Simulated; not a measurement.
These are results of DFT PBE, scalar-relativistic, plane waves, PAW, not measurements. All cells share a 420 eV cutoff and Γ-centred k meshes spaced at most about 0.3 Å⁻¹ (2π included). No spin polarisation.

All energies are static (0 K, no zero-point motion).

Two relaxed structures of Pd3PtS8:

A.

```
Pd Pt S
1.0
     3.56197    0.00000    0.00000
    -1.78099    3.08476    0.00000
     0.00000    0.00000   25.01863
Pd Pt S
3 1 8
Direct
  0.00000 0.00000 0.25174
  0.00000 0.00000 0.50000
  0.00000 0.00000 0.74826
  0.00000 0.00000 0.00000
  0.33333 0.66667 0.04939
  0.33333 0.66667 0.30111
  0.33333 0.66667 0.54938
  0.33333 0.66667 0.79764
  0.66667 0.33333 0.20236
  0.66667 0.33333 0.45062
  0.66667 0.33333 0.69889
  0.66667 0.33333 0.95061
```

B.

```
Pd Pt S
1.0
     7.12253    0.00000    0.00000
    -3.56127    6.16829    0.00000
     0.00000    0.00000    6.41348
Pd Pt S
3 1 8
Direct
  0.50000 0.50000 0.00000
  0.50000 0.00000 0.00000
  0.00000 0.50000 0.00000
  0.00000 0.00000 0.00000
  0.83369 0.66738 0.80721
  0.83369 0.16631 0.80721
  0.33333 0.66667 0.80717
  0.33263 0.16631 0.80721
  0.66738 0.83369 0.19279
  0.66667 0.33333 0.19283
  0.16631 0.83369 0.19279
  0.16631 0.33263 0.19279
```

Question: Which placement of the atoms is lower in energy, and by how much?

Answer: They are level within the accuracy (under 1 meV/atom apart). The two share one framework of sites and differ in which element sits where. A has Pd and Pt ordered on cadmium iodide sites, space group P-3m1 (No. 164), 22.9 Å³/atom and a gap of 0.88 eV on its mesh; B has Pd and Pt ordered on cadmium iodide sites, space group P-3m1 (No. 164), 23.5 Å³/atom and a gap of 0.97 eV. Counting S atoms around Pd and Pt (those within 1.25 times the shortest such distance or 1.15 times the sum of covalent radii, 1.27 where that leaves under three), A and B both have Pd 6, Pt 6. In A, Pd on a site of symmetry 3m is surrounded by 6 S at 2.40 Å; Pt has 6 S at 2.40 Å; S on its first site is surrounded by 3 Pt at 2.40 Å; 4 more sites not described. In B, Pd has 6 S at 2.40 Å; around Pt lie 6 S at 2.40 Å; S on a site of symmetry m has 1 Pt at 2.40 Å and 2 Pd at 2.40 Å; 1 more site not described. Both come from invented guesses.

No dispersion correction is applied, so the spacing and binding between layers, chains or molecules are poorly described (P-3m1 at 22.9 Å³/atom, P-3m1 at 23.5 Å³/atom), and this can change margins and order among such cells. Spin–orbit coupling, which can matter for Pt, is left out. Kohn–Sham gaps at this level usually fall short of measured ones. Cells relaxed within their symmetry can be saddle points.
